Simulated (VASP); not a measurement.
AlAs (strained zincblende): a PBE single-point calculation in VASP

INCAR

```
LASPH = .TRUE.
LREAL = .FALSE.
LCHARG = .FALSE.
NELM = 120
NBANDS = 11
ISMEAR = -1
EDIFF = 1E-7
NSW = 0
GGA = PE
ISIF = 2
PREC = Accurate
ENCUT = 520
IBRION = -1
SIGMA = 0.02
LWAVE = .FALSE.
```

KPOINTS

```
KPOINTS created by Atomic Simulation Environment
0
Gamma
8 8 8
0 0 0
```

KPOINTS_OPT

```
special points
7
Reciprocal
0.0000000000 0.0000000000 0.0000000000 1
-0.5000000000 -0.5000000000 0.0000000000 1
-0.3750000000 -0.3750000000 0.2500000000 1
-0.3750000000 0.0000000000 0.3750000000 1
0.0000000000 0.0000000000 0.5000000000 1
-0.5000000000 -0.2500000000 0.2500000000 1
0.0000000000 0.5000000000 0.5000000000 1
```

POSCAR

```
Al As
 1.0000000000000000
     0.0000000000000000    2.8389246376999999    2.8957031303999998
     2.8389246376999999    0.0000000000000000    2.8957031303999998
     2.8389246376999999    2.8389246376999999    0.0000000000000000
 Al  As
   1   1
Cartesian
  0.0000000000000000  0.0000000000000000  0.0000000000000000
  1.4194623188499997  1.4194623188499997  1.4478515651999997
```

VASP ran with the recommended PBE PAW datasets (8 valence electrons in the cell).

Command

```
mpirun -np 1 vasp_std
```

OSZICAR

```
N       E                     dE             d eps       ncg     rms          rms(c)
DAV:   1     0.143196422476E+02    0.14320E+02   -0.29534E+03  1298   0.542E+02
DAV:   2    -0.861245872292E+01   -0.22932E+02   -0.21997E+02  1652   0.881E+01
DAV:   3    -0.959365973918E+01   -0.98120E+00   -0.97954E+00  1635   0.182E+01
DAV:   4    -0.960140962572E+01   -0.77499E-02   -0.77494E-02  1518   0.193E+00
DAV:   5    -0.960156047033E+01   -0.15084E-03   -0.15084E-03  1618   0.263E-01    0.314E+00
DAV:   6    -0.941511356273E+01    0.18645E+00   -0.34227E-01  1424   0.209E+00    0.181E+00
DAV:   7    -0.938425262154E+01    0.30861E-01   -0.16289E-01  1493   0.157E+00    0.674E-01
DAV:   8    -0.938485129128E+01   -0.59867E-03   -0.11179E-02  1430   0.489E-01    0.111E-01
DAV:   9    -0.938495847397E+01   -0.10718E-03   -0.42252E-04  1577   0.116E-01    0.627E-02
DAV:  10    -0.938510024130E+01   -0.14177E-03   -0.19352E-04  1422   0.739E-02    0.740E-03
DAV:  11    -0.938510382580E+01   -0.35845E-05   -0.21647E-05  1584   0.195E-02    0.565E-03
DAV:  12    -0.938510384589E+01   -0.20097E-07   -0.20208E-06  1507   0.699E-03    0.182E-03
DAV:  13    -0.938510405500E+01   -0.20911E-06   -0.19894E-07  1595   0.234E-03    0.143E-03
DAV:  14    -0.938510403843E+01    0.16568E-07   -0.29411E-08   830   0.758E-04
   1 F= -.93851040E+01 E0= -.93851040E+01  d E =-.146875E-11
       N       E                     dE             ncg
DAV:   1     0.986394765312E+03   -0.14783E+04      154
DAV:   2     0.842948407142E+03   -0.14345E+03      210
DAV:   3     0.837723680730E+03   -0.52247E+01      217
DAV:   4     0.837686993749E+03   -0.36687E-01      206
DAV:   5     0.837686404348E+03   -0.58940E-03      194
DAV:   6     0.837686384139E+03   -0.20209E-04      201
DAV:   7     0.837686383335E+03   -0.80444E-06      191
DAV:   8     0.837686383302E+03   -0.33105E-07      185
```

From OUTCAR

```
k-points           NKPTS =     59   k-points in BZ     NKDIM =     59   number of bands    NBANDS=     11

   NELECT =       8.0000    total number of electrons

   dimension x,y,z NGX =    30 NGY =   30 NGZ =   30
   dimension x,y,z NGXF=    60 NGYF=   60 NGZF=   60

  energy-cutoff  :      520.00
  volume of cell :       46.68
      direct lattice vectors                 reciprocal lattice vectors
     0.000000000  2.838924638  2.895703130    -0.176123027  0.176123027  0.172669634
     2.838924638  0.000000000  2.895703130     0.176123027 -0.176123027  0.172669634
     2.838924638  2.838924638  0.000000000     0.176123027  0.176123027 -0.172669634

 k-points in reciprocal lattice and weights: KPOINTS created by Atomic Simulation Env
   0.00000000  0.00000000  0.00000000       0.002
   0.12500000  0.00000000  0.00000000       0.016
   0.25000000  0.00000000  0.00000000       0.016
   0.37500000 -0.00000000  0.00000000       0.016
   0.50000000  0.00000000  0.00000000       0.008
   0.12500000  0.12500000  0.00000000       0.004
   0.25000000  0.12500000  0.00000000       0.016
   0.37500000  0.12500000  0.00000000       0.016
   ...

 E-fermi :   4.1136

 k-point     1 :       0.0000    0.0000    0.0000
  band No.  band energies     occupation
      1      -8.0575      2.00000
      2       3.5823      2.00000
      3       3.6814      2.00000
      4       3.6814      2.00000
      5       5.4785      0.00000
      6       7.8768      0.00000
      7       7.8768      0.00000
      8       7.9096      0.00000
      9      12.3603      0.00000
     10      12.4248      0.00000
     11      12.7808      0.00000

 k-point     2 :       0.1250    0.0000    0.0000
  band No.  band energies     occupation
      1      -7.9102      2.00000
      2       2.2228      2.00000
      3       3.4508      2.00000
      4       3.5335      2.00000
      5       6.2682      0.00000
      6       8.1433      0.00000
      7       8.1558      0.00000
      8       8.2771      0.00000
      9      11.8777      0.00000
     10      12.1515      0.00000
     11      13.0866      0.00000

 k-point     3 :       0.2500    0.0000    0.0000
  band No.  band energies     occupation
      1      -7.5026      2.00000
      2       0.3130      2.00000
      3       3.1228      2.00000
      4       3.2409      2.00000
      5       6.1391      0.00000
      6       8.4717      0.00000
      7       8.5382      0.00000
      8       9.9332      0.00000
      9      11.8642      0.00000
     10      11.9514      0.00000
     11      12.9731      0.00000

 k-point     4 :       0.3750   -0.0000    0.0000
  band No.  band energies     occupation
      1      -6.9790      2.00000
      2      -1.1864      2.00000
      3       2.8601      2.00000
      4       3.0070      2.00000
      5       5.8043      0.00000
      6       8.3515      0.00000
      7       8.4835      0.00000
      8      11.2665      0.00000
      9      13.0839      0.00000
     10      13.1189      0.00000
     11      13.3334      0.00000

 k-point     5 :       0.5000    0.0000    0.0000
  band No.  band energies     occupation
      1      -6.7021      2.00000
      2      -1.7976      2.00000
      3       2.7644      2.00000
      4       2.9221      2.00000
      5       5.6759      0.00000
      6       8.2402      0.00000
      7       8.3834      0.00000
      8      11.3466      0.00000
      9      14.5690      0.00000
     10      14.9908      0.00000
     11      15.2007      0.00000

 k-point     6 :       0.1250    0.1250    0.0000
  band No.  band energies     occupation
      1      -7.8653      2.00000
      2       2.2001      2.00000
      3       3.2119      2.00000
      4       3.2119      2.00000
      5       6.8990      0.00000
      6       7.3005      0.00000
      7       8.6578      0.00000
      8       8.6578      0.00000
      9      10.8124      0.00000
     10      13.0429      0.00000
     11      13.4003      0.00000

 k-point     7 :       0.2500    0.1250    0.0000
  band No.  band energies     occupation
      1      -7.5460      2.00000
      2       0.7795      2.00000
      3       2.8138      2.00000
      4       2.8503      2.00000
      5       6.9609      0.00000
      6       7.6819      0.00000
      7       9.1825      0.00000
      8       9.2846      0.00000
      9      10.9881      0.00000
     10      13.0056      0.00000
     11      14.2019      0.00000

 k-point     8 :       0.3750    0.1250    0.0000
  band No.  band energies     occupation
      1      -7.0491      2.00000
      2      -0.7234      2.00000
      3       2.3025      2.00000
      4       2.6461      2.00000
      5       6.6751      0.00000
      6       8.0517      0.00000
      7       9.3146      0.00000
      8       9.8790      0.00000
      9      12.6210      0.00000
     10      13.8520      0.00000
     11      13.9393      0.00000

 k-point     9 :       0.5000    0.1250    0.0000
  band No.  band energies     occupation
      1      -6.6489      2.00000
      2      -1.6224      2.00000
      3       1.9150      2.00000
      4       2.6640      2.00000
      5       6.5365      0.00000
      6       7.9983      0.00000
      7       9.0017      0.00000
      8      11.4459      0.00000
      9      13.0636      0.00000
     10      14.8832      0.00000
     11      14.9918      0.00000

 k-point    10 :      -0.3750    0.1250    0.0000
  band No.  band energies     occupation
      1      -6.7366      2.00000
      2      -1.4299      2.00000
      3       1.7820      2.00000
      4       2.8898      2.00000
      5       6.6169      0.00000
      6       8.1825      0.00000
      7       8.8013      0.00000
      8      11.4041      0.00000
      9      12.6850      0.00000
     10      13.3967      0.00000
     11      15.0688      0.00000

 k-point    11 :      -0.2500    0.1250    0.0000
  band No.  band energies     occupation
      1      -7.2106      2.00000
      2      -0.2727      2.00000
      3       1.9673      2.00000
      4       3.2417      2.00000
      5       6.8791      0.00000
      6       8.4674      0.00000
      7       8.6626      0.00000
      8       9.9336      0.00000
      9      11.2638      0.00000
     10      13.3467      0.00000
     11      14.4151      0.00000

 k-point    12 :      -0.1250    0.1250    0.0000
  band No.  band energies     occupation
      1      -7.6706      2.00000
      2       1.2126      2.00000
      3       2.5706      2.00000
      4       3.5403      2.00000
      5       6.9451      0.00000
      6       7.9678      0.00000
      7       8.2731      0.00000
      8       9.3049      0.00000
      9      11.2089      0.00000
     10      12.3648      0.00000
     11      14.0710      0.00000

 k-point    13 :       0.2500    0.2500    0.0000
  band No.  band energies     occupation
      1      -7.3277      2.00000
      2       0.3915      2.00000
      3       2.4138      2.00000
      4       2.4138      2.00000
      5       6.2877      0.00000
      6       7.3663      0.00000
      7      10.3547      0.00000
      8      10.3547      0.00000
      9      10.7969      0.00000
     10      13.8278      0.00000
     11      15.5786      0.00000

 k-point    14 :       0.3750    0.2500    0.0000
  band No.  band energies     occupation
      1      -6.9127      2.00000
      2      -0.5749      2.00000
      3       1.7702      2.00000
      4       2.1592      2.00000
      5       6.2308      0.00000
      6       7.4497      0.00000
      7      10.1101      0.00000
      8      10.8484      0.00000
      9      12.9815      0.00000
     10      14.6039      0.00000
     11      15.8172      0.00000

 k-point    15 :       0.5000    0.2500    0.0000
  band No.  band energies     occupation
      1      -6.4995      2.00000
      2      -1.3328      2.00000
      3       0.9693      2.00000
      4       2.1648      2.00000
      5       6.2874      0.00000
      6       8.8472      0.00000
      7       9.8777      0.00000
      8      10.5548      0.00000
      9      13.7251      0.00000
     10      14.9408      0.00000
     11      16.2351      0.00000

 k-point    16 :      -0.3750    0.2500    0.0000
  band No.  band energies     occupation
      1      -6.4274      2.00000
      2      -1.4052      2.00000
      3       0.5412      2.00000
      4       2.4260      2.00000
      5       6.5825      0.00000
      6       9.3712      0.00000
      7      10.1144      0.00000
      8      11.1041      0.00000
      9      12.1202      0.00000
     10      12.6594      0.00000
     11      15.9859      0.00000

 ...

  Total        0.2887074      0.2887074     -0.0403158      0.0000000     -0.0000000     -0.0000000
  in kB        9.9100713      9.9100713     -1.3838675      0.0000000     -0.0000000     -0.0000000
  external PRESSURE =       6.1454250 kB  Pullay stress =       0.0000000 kB

 POSITION                                       TOTAL-FORCE (eV/Angst)
 -----------------------------------------------------------------------------------
      0.00000      0.00000      0.00000        -0.000000     -0.000000     -0.000000
      1.41946      1.41946      1.44785         0.000000      0.000000      0.000000
 -----------------------------------------------------------------------------------
    total drift:                               -0.000000     -0.000000     -0.000000

  FREE ENERGIE OF THE ION-ELECTRON SYSTEM (eV)
  ---------------------------------------------------
  free  energy   TOTEN  =        -9.3851040384 eV

  energy  without entropy=       -9.3851040384  energy(sigma->0) =       -9.38510404
```

The gap between bands v and c is 1.42 eV and the least direct gap is 1.80 eV. The pressure is 0.6 GPa.

Band v is the last that the valence electrons fill when counted band by band, and c is the next.

The run took about 26 s on one core of a shared host (Intel Xeon Platinum 8488C) and held 0.2 GiB at most.
